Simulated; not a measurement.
This run works on a generated trial structure, not on a known crystal.

Input and command of a plane-wave DFT calculation:

```yaml
crystal:
  lattice:
    - [-4.177685358, 0.0500061026, -0.010743616]
    - [-0.0147426182, -0.151133985, -5.6710746494]
    - [0.0866131102, -7.4035265041, -0.1907649652]
  atoms:
    - { symbol: Bi, position: [-0.0005966631, 0.7521844394, 0.6703092088] }
    - { symbol: Bi, position: [0.4934814024, 0.7609741137, 0.1692508847] }
    - { symbol: Bi, position: [0.4875952211, 0.2531921054, 0.8348195233] }
    - { symbol: Bi, position: [0.9920603678, 0.2457415927, 0.3298057833] }
    - { symbol: Rh, position: [0.5102495745, -0.0095926119, 0.5030425688] }
    - { symbol: Rh, position: [0.0073426329, 0.0015727424, -0.0027598238] }
    - { symbol: Rh, position: [-0.0044543118, 0.4973933093, 0.9919089488] }
    - { symbol: Rh, position: [0.5143217761, 0.4985343091, 0.503622906] }
basis:
  ecutwfc: 420
kpoints:
  mp_grid: { grid: [6, 4, 4] }
hamiltonian:
  xc: pbe
scf:
  occupations: { method: gaussian, width: 0.2 }
  lower_state_search: "off"
output:
  forces: true
  stress: true
  eigenvalues: true
relax:
  adjacent_minimum: "off"
  f_tol: 0.025
  max_steps: 60
  cell: { stress_tol: 0.25 }
```

```bash
dft run input.yaml --threads 4 --pin off --max-ram 10240MiB --backend cpu --events-out ev --progress --plain --runs-dir out
```

Processor: Arm Neoverse V1, 4 threads, on a host shared with other jobs.

Problem. Estimate time, memory and problem size.

Solution. About 4.1 min, peak memory 0.88 GiB. It solves 77 bands at 52 k points (after reduction by symmetry) with about 3359 plane waves (on the last cell), in 76 SCF iterations over 11 ionic steps.
